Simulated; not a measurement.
The cell is an ordered 8-atom cell of Al₄AsN₃ on the wurtzite lattice (Pm); cell and atoms were relaxed with r2SCAN. Space group Pm (No. 6), monoclinic; conventional cell a = 5.325 Å, b = 3.315 Å, c = 5.825 Å, β = 90.6°, 12.85 Å³ an atom. N has 4 Al at 1.92–2.06 Å; N has 4 Al at 1.87–1.99 Å; N has 4 Al at 1.85–1.97 Å; As has 4 Al at 2.27–2.38 Å; Al has 3 N at 1.92–1.94 Å and 1 As at 2.30 Å; Al has 2 N at 1.85–1.87 Å and 2 As at 2.27 Å; Al has 4 N at 1.97–2.00 Å; Al has 3 N at 1.99–2.06 Å and 1 As at 2.38 Å.

```yaml
crystal:
  lattice:
    - [5.32513, 0.00000, 0.02997]
    - [0.00000, 3.31504, 0.00000]
    - [0.03167, 0.00000, 5.82500]
  atoms:
    - { symbol: N, position: [0.99178, 0.00000, 0.31567] }
    - { symbol: N, position: [0.99831, 0.50000, 0.85172] }
    - { symbol: N, position: [0.48879, 0.50000, 0.16964] }
    - { symbol: As, position: [0.50854, 0.00000, 0.65685] }
    - { symbol: Al, position: [0.35183, 0.00000, 0.28975] }
    - { symbol: Al, position: [0.34746, 0.50000, 0.88072] }
    - { symbol: Al, position: [0.85836, 0.50000, 0.16686] }
    - { symbol: Al, position: [0.95492, 0.00000, 0.66880] }
```

3 runs of the program on this cell differ in the functional (and in the settings that go with it). Levels are in eV from each run's valence top; v1 is the last filled band, c1 the first empty one.

Run A, mean stress 0.0 GPa (compression positive):

| point | v2 | v1 | c1 | c2 |
| --- | --- | --- | --- | --- |
| Γ | -2.28 | 0.00 | 0.23 | 1.54 |
| Z | -3.89 | -3.59 | 2.03 | 2.85 |
| D | -3.58 | -2.52 | 1.36 | 2.08 |
| B | -2.52 | -0.13 | 1.94 | 2.59 |
| A | -3.35 | -0.43 | 1.95 | 2.61 |
| E | -2.90 | -2.85 | 1.40 | 1.61 |

Run B, mean stress -0.2 GPa (compression positive):

| point | v2 | v1 | c1 | c2 |
| --- | --- | --- | --- | --- |
| Γ | -2.38 | 0.00 | 0.60 | 1.94 |
| Z | -4.03 | -3.70 | 2.43 | 3.23 |
| D | -3.82 | -2.57 | 1.73 | 2.43 |
| B | -2.62 | -0.14 | 2.37 | 3.08 |
| A | -3.45 | -0.46 | 2.37 | 3.06 |
| E | -2.95 | -2.87 | 1.77 | 1.97 |

Run C, mean stress +3.6 GPa (compression positive):

| point | v2 | v1 | c1 | c2 |
| --- | --- | --- | --- | --- |
| Γ | -2.14 | -0.17 | 0.01 | 1.13 |
| Z | -3.74 | -3.44 | 1.65 | 2.45 |
| D | -3.39 | -2.38 | 0.95 | 1.65 |
| B | -2.39 | -0.12 | 1.54 | 2.15 |
| A | -3.21 | -0.41 | 1.55 | 2.20 |
| E | -2.74 | -2.73 | 1.00 | 1.21 |

**Question.** Match the runs to PBE, r2SCAN, HSE06.

**Answer.** A is r2SCAN, B is HSE06, C is PBE. In order of the gap: PBE none (overlap 0.05), r2SCAN 0.23, HSE06 0.60 eV.

Note: simulated data, non-magnetic, for a generated structure that need not be the stable one.

The runs are scalar-relativistic, without spin-orbit coupling.

The program warns that its thresholds are loose for a hybrid's stress.

Gaps or overlaps of about a tenth of an eV are at the limit of these meshes: between the points read a gap can be smaller or closed.

The meshes of the hybrids are coarse, so their gaps aren't converged to the digits shown.

Wall times with 8 atoms in the input: PBE band structure, 9.4 s; r2SCAN single point, 15 s; PBE relaxation, 35 s; r2SCAN relaxation, 37 s; HSE06 single point, 99 s. They ran on 4 threads of Arm Neoverse V2. Launch command: `dft run input.yaml --threads 4 --pin off --max-ram 6451MiB --backend cpu --events-out ev --progress --plain --runs-dir out`. The times give a sense of scale, and aren't a controlled comparison. The hosts were shared, and the program was a development build.
